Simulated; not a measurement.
Theory: DFT PBE, scalar-relativistic, plane waves, PAW. All cells share a 420 eV cutoff and Γ-centred k meshes spaced about 0.3 Å⁻¹ or finer (0.25 for metals, 2π included). No spin polarisation in the final relaxations.

All energies are static (0 K, no zero-point motion). All come from trial cells, and lower structures may exist.

Question: These unrelaxed guesses for Ge7P are each relaxed within their symmetry. Order them by the energy at which they end, lowest first.
A.

```
Ge P
1.0
     3.96000    0.00000    0.00000
     0.00000    3.96000    0.00000
     0.00000    0.00000   11.20000
Ge P
7 1
Direct
  0.50000 0.50000 0.25000
  0.50000 0.00000 0.37500
  0.50000 0.50000 0.75000
  0.00000 0.50000 0.62500
  0.50000 0.00000 0.87500
  0.00000 0.00000 0.50000
  0.00000 0.50000 0.12500
  0.00000 0.00000 0.00000
```

B.

```
Ge P
1.0
     3.95000    0.00000    0.00000
    -1.97500    3.42080    0.00000
     0.00000    0.00000   26.10000
Ge P
14 2
Direct
  0.00000 0.00000 0.57740
  0.33333 0.66667 0.70270
  0.00000 0.00000 0.67130
  0.33333 0.66667 0.17200
  0.66667 0.33333 0.20340
  0.66667 0.33333 0.82800
  0.33333 0.66667 0.79660
  0.00000 0.00000 0.04690
  0.33333 0.66667 0.07820
  0.00000 0.00000 0.95310
  0.66667 0.33333 0.92180
  0.00000 0.00000 0.42260
  0.66667 0.33333 0.29730
  0.00000 0.00000 0.32870
  0.66667 0.33333 0.54980
  0.33333 0.66667 0.45020
```

Answer: B (ends in P-3m1, 0 meV/atom), A (ends in P-4m2, 25 meV/atom). Even the lowest end lies +0.03 eV/atom against the elements.

Weakly bound directions are ill-defined at this level, which has no dispersion term (P-3m1), and this can change margins and order among such cells. A magnetic state wasn't ruled out in cells without spin, among them P-4m2. With atoms moved at random, P-3m1 and P-4m2 came back. Some candidate types were left out of the draw beforehand, so a known form may be missing.

Time and hardware: 4 of the runs behind this (PBE cell relaxation; inputs of 8 to 16 atoms) took 25 s to 5.8 min of wall time each, on one thread of Intel Xeon 6975P-C (Granite Rapids). Launch command: `dft run input.yaml --threads 1 --pin off --max-ram 2560MiB --backend cpu --events-out ev --progress --plain --runs-dir out`. The hosts were shared, so the times are rough. The program was a development build.
